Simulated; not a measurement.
# zincblende-structured BiPd

Level of theory: DFT, r²SCAN, scalar-relativistic, no spin polarisation; plane waves to 500 eV with PAW datasets, Γ-centred 10×10×10 mesh, 0.05 eV Gaussian smearing; PAW files: the program's generated set soft_2.

Space group F-43m (No. 216). a = 6.150 Å, b = 6.150 Å, c = 6.150 Å, α = 90.00°, β = 90.00°, γ = 90.00°
| atom | site | symmetry | x | y | z |
| --- | --- | --- | --- | --- | --- |
| Pd | 4a | -43m | 0.0000 | 0.0000 | 0.0000 |
| Bi | 4d | -43m | 0.2500 | 0.2500 | 0.7500 |

This is a trial structure; measured cells of the compound in the Crystallography Open Database are in space groups Cmc21, P63/mmc.

The cell above was scaled in volume, its shape and atoms being fixed by the lattice's symmetry. Energies are counted from the cell above.

The cell is relaxed to zero pressure at this level.

```tsv
V (Å³/atom)	ΔE (meV/atom)	P from the stress (GPa)
27.916	10.30	2.98
28.497	2.47	1.41
29.079	0.00	0.02
29.660	2.28	-1.21
30.242	8.76	-2.29
31.114	25.22	-3.70
```

Question: Do the energies and the pressures agree? Compare −ΔE/ΔV between neighbouring points (1 meV/Å³ = 0.1602 GPa) with the mean of their pressures.

Answer: 
```json
{"interval (Å³/atom)": "27.92 to 28.50", "−ΔE/ΔV (GPa)": "2.2", "mean P (GPa)": "2.2"}
{"interval (Å³/atom)": "28.50 to 29.08", "−ΔE/ΔV (GPa)": "0.7", "mean P (GPa)": "0.7"}
{"interval (Å³/atom)": "29.08 to 29.66", "−ΔE/ΔV (GPa)": "-0.6", "mean P (GPa)": "-0.6"}
{"interval (Å³/atom)": "29.66 to 30.24", "−ΔE/ΔV (GPa)": "-1.8", "mean P (GPa)": "-1.8"}
{"interval (Å³/atom)": "30.24 to 31.11", "−ΔE/ΔV (GPa)": "-3.0", "mean P (GPa)": "-3.0"}
```
They differ by 0.04 GPa at most.

Question: What do the two routes give for V0, B0 and B0′?

Answer: A third-order Birch–Murnaghan fit of the energies: V0 = 29.08 Å³/atom, B0 = 65 GPa, B0′ = 5.3. A polynomial of P in ln V, with B = −dP/d ln V at P = 0: V0 = 29.09 Å³/atom, B0 = 65 GPa, B0′ = 5.2.

B0·V0 = 65.3 GPa × 29.08 Å³ = 11.85 eV/atom sets the scale: near the minimum ΔE ≈ ½ B0 V0 x², with x = V/V0 − 1, and a pressure of 0.7 GPa squeezes the volume by about 1 %. At the ends of the curve: x = −4.0 % predicts 9.5 meV/atom and the run gives 10.3; x = +7.0 % predicts 29.1 meV/atom and the run gives 25.2. Compression costs more and expansion less than the parabola says, since the crystal stiffens as it shrinks; B0′ measures that.

For elements this heavy, spin–orbit coupling would shift levels and gaps; it isn't included here. The run is a metal.

Cost: 6 of the runs behind this (r2SCAN single point; inputs of 2 atoms) took 5.4 to 35 s of wall time each (median 6.1 s), on 2 threads of Arm Neoverse V2. Launch command: `dft run input.yaml --threads 2 --pin off --max-ram 2662MiB --backend cpu --events-out ev --progress --plain --runs-dir out`. The hosts were shared, and the program was a development build.
